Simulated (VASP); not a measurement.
Set up this calculation in VASP 6.6.1, as the native input.

| Quantity | Value |
| --- | --- |
| Task | band structure |
| Functional | r2SCAN |
| Dispersion | rVV10 |
| Potentials or basis | VASP PAW PBE potentials, release 64 (W_sv, Mo_sv, Se) |
| Cutoff | 520 eV |
| k mesh | 9 × 9 × 2 |
| Occupations | gaussian, width 0.02 eV |
| Spin | no spin polarisation |
| Further INCAR settings | ALGO = Normal; EDIFF = 1e-06 |

The structure of MoWSe4 lies in POSCAR:

```
MoWSe4                                  
1.0
    3.3071612592      0.0000000000      0.0000000000
   -1.6535806296      2.8640856686     -0.0000000000
    0.0000000000      0.0000000000     13.1446165734
  W               Mo              Se            
     1     1     4
Direct
     0.6666666699999979    0.3333333300000021    0.7500000000000000
     0.3333333300000021    0.6666666699999979    0.2500000000000000
     0.3333333300000021    0.6666666699999979    0.8768366994719075
     0.6666666699999979    0.3333333300000021    0.3762922069990637
     0.3333333300000021    0.6666666699999979    0.6231633005280925
     0.6666666699999979    0.3333333300000021    0.1237077930009362
```

The cell comes from a database or a generator and needn't be the stable form of this composition.

One way to write it, as run:

INCAR

```
SYSTEM = MoWSe4
ALGO = Normal ; BPARAM = 11.95
CPARAM = 0.0093 ; EDIFF = 1E-6
ENCUT = 520 ; ISIF = 2
ISMEAR = 0 ; IVDW_NL = 2
KPAR = 2 ; LASPH = .True.
LCHARG = .False. ; LMAXMIX = 4
LMIXTAU = .True. ; LREAL = .False.
LUSE_VDW = .True. ; LWAVE = .False.
METAGGA = R2SCAN ; NELM = 80
PREC = Accurate ; SIGMA = 0.02
```

KPOINTS

```
k-points
0
Gamma
  9 9 2
  0 0 0
```

KPOINTS_OPT

```
path GMKGALHA,LM,KH
20
line-mode
reciprocal
 0.0000000000  0.0000000000  0.0000000000  G
 0.5000000000  0.0000000000  0.0000000000  M

 0.5000000000  0.0000000000  0.0000000000  M
 0.3333333333  0.3333333333  0.0000000000  K

 0.3333333333  0.3333333333  0.0000000000  K
 0.0000000000  0.0000000000  0.0000000000  G

 0.0000000000  0.0000000000  0.0000000000  G
 0.0000000000  0.0000000000  0.5000000000  A

 0.0000000000  0.0000000000  0.5000000000  A
 0.5000000000  0.0000000000  0.5000000000  L

 0.5000000000  0.0000000000  0.5000000000  L
 0.3333333333  0.3333333333  0.5000000000  H

 0.3333333333  0.3333333333  0.5000000000  H
 0.0000000000  0.0000000000  0.5000000000  A

 0.5000000000  0.0000000000  0.5000000000  L
 0.5000000000  0.0000000000  0.0000000000  M

 0.3333333333  0.3333333333  0.0000000000  K
 0.3333333333  0.3333333333  0.5000000000  H
```

Potentials or basis: VASP PAW PBE potentials, release 64 (W_sv, Mo_sv, Se).

The run is started by

```console
$ cat potpaw_PBE.64/W_sv/POTCAR potpaw_PBE.64/Mo_sv/POTCAR potpaw_PBE.64/Se/POTCAR > POTCAR
$ mpirun -np 2 vasp_std > vasp.out
```

It gave:

```
Pressure                : 0.0 GPa
Band gap on the k mesh  : 1.10 eV, indirect (least direct gap 1.34 eV)
Band gap along the path : 1.03 eV, indirect (least direct gap 1.34 eV)
```

Caveat: the PAW data sets were made with another functional, which shifts forces and pressure a little; spin-orbit coupling is left out, which moves the levels of the heavy elements.

It took 13 min on 2 MPI ranks on AMD EPYC 9R45 96-Core Processor (Zen 5) (shared host), peak memory 0.59 GiB a rank.
